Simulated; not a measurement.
The elements of this relaxed trial crystal are hidden behind letters.

```
lattice vectors (Å)
   4.7600    0.0000    0.0000
  -2.3800    4.1223    0.0000
   0.0000    0.0000    5.2596
fractional positions
X 0.3333 0.6667 0.2500
X 0.6667 0.3333 0.7500
Z 0.3333 0.6667 0.7500
Z 0.6667 0.3333 0.2500
Z 0.0000 0.0000 0.0000
Z 0.0000 0.0000 0.5000
```

Computed with DFT PBE, scalar-relativistic, plane waves, PAW. Settings of the last relaxation (6-atom cell): 420 eV, 12×12×8 k points, Gaussian smearing of 0.10 eV, no spin polarisation.

```
Space group                                : P6_3/mmc (No. 194)
Conventional cell                          : a = 4.760 Å, c = 5.260 Å
Volume per atom                            : 17.20 Å³
Density                                    : 6.21 g/cm³
Formation energy                           : −0.04 eV/atom
Gap on the 12×12×8 mesh of the 6-atom cell : 0 eV (a metal)
```

Energies are uncorrected and count from the elements' standard states at the same level.

Q: X is a d-block element of period 4 and Z is a p-block element of period 4. Which elements are they?

A: X = Ti, Z = Ge, so the formula is TiGe2, here in the Ni2In type. Density times volume gives a mean mass of 6.21 × 17.20/1.6605 = 64.3 u per atom, and this set has 64.4 u. Among the elements that the hints allow, noble gases aside, only these give it. Ti is surrounded by 5 Ge at 2.63–2.75 Å and 6 Ge at 3.05 Å; around Ge on a site of symmetry -6m2 lie 5 Ti at 2.63–2.75 Å and 6 Ge at 3.05 Å; Ge on a site of symmetry -3m is surrounded by 2 Ge at 2.63 Å, 6 Ge at 3.05 Å and 6 Ti at 3.05 Å.

Symmetry constrained the relaxation, so the result can be a saddle point. Another cell of TiGe2 relaxed alike, in P4/mmm, lies 271 meV/atom lower, so this cell isn't the stable form at this level.

Wall-clock times, where recorded: PBE single point (2 runs, 6 atoms), 7.4 to 33 s each; PBE cell relaxation (3 runs, 3 to 6 atoms), 58 s to 2.5 min each. They ran on one thread of Arm Neoverse V1. Launch command: `dft run input.yaml --threads 1 --pin off --max-ram 2560MiB --backend cpu --events-out ev --progress --plain --runs-dir out`. Each time covers all that its run computed. The hosts were shared, so the times are rough. The program was a development build.
